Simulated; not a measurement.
Write the native input for the program that does the following.

* Task: single point
* Functional: LDA
* Potentials or basis: all-electron LAPW, scalar-relativistic
* Cutoff: 373 eV (chosen from the basis error)
* Basis error allowed: 0.002 eV/atom
* k mesh: 7 × 7 × 5
* Occupations: gaussian, width 0.05 eV
* Spin: collinear spin, ferromagnetic start
* Starting moments: [4.0, 0.0, 0.0] μB
* Fixed moment: 4 μB
* Hubbard terms: Mn d U = 5 eV

The system is MnF2.

```
Mn F
1.0
     2.71987   -1.66733    0.00000
     2.71987    1.66733    0.00000
    -0.00268    0.00000    3.83558
Mn F
1 2
Cartesian
  0.0000 0.0000 0.0000
  3.7412 0.0000 1.1081
  1.6958 0.0000 2.7275
```

The cell comes from a database or a generator and needn't be the stable form of this composition.

These files were run (other wordings do the same):

input.yaml

```yaml
crystal:
  lattice:
    - [2.71986554, -1.66733168, 0.0]
    - [2.71986554, 1.66733168, 0.0]
    - [-0.00267774, 0.0, 3.83558076]
  atoms:
    - { symbol: Mn, position: [0.0, 0.0, 0.0], spin: 4.0 }
    - { symbol: F, position: [0.6879, 0.6879, 0.2889] }
    - { symbol: F, position: [0.3121, 0.3121, 0.7111] }
kpoints:
  mp_grid: { grid: [7, 7, 5] }
scf:
  occupations: { method: gaussian, width: 0.05 }
hamiltonian:
  xc: lda
  pseudopotentials: { kind: all_electron, lapw: { basis_error: 0.002 } }
  hubbard:
    sites: [{ species: Mn, l: d, u_eff: 5 }]
    double_counting: fll
    projectors: ortho-atomic
magnetization:
  spin_polarized: true
  initial_magnetization: 4.0
  spin_locking: { lock_magnetization: hard }
output:
  forces: true
  stress: true
  eigenvalues: true
  hubbard: {}
```

Potentials or basis: all-electron LAPW, scalar-relativistic.

Command:

```sh
$ dft run input.yaml --threads 4 --pin off --max-ram 12288MiB --backend cpu --events-out ev --progress --plain --runs-dir out
```

It gave:

```json
{"Pressure": "-8.2 GPa", "Largest force": "1.712 eV/Å", "Absolute moment": "4.10 μB per cell", "Site moments": "Mn +3.71; F -0.01 μB"}
```

Caveat: the magnetic state may not be the lowest; U is the effective U less J, on atomic orbitals that reach past the spheres; the total moment is fixed, so each spin has its own Fermi level; forces of over 1 eV/Å show positions far from the minimum, so gaps and moduli don't describe the material at rest.

Run time: 64 s on 4 threads of Intel(R) Xeon(R) Processor @ 2.50GHz (Skylake/Cascade Lake), with other jobs on the host, peak memory 0.63 GiB.
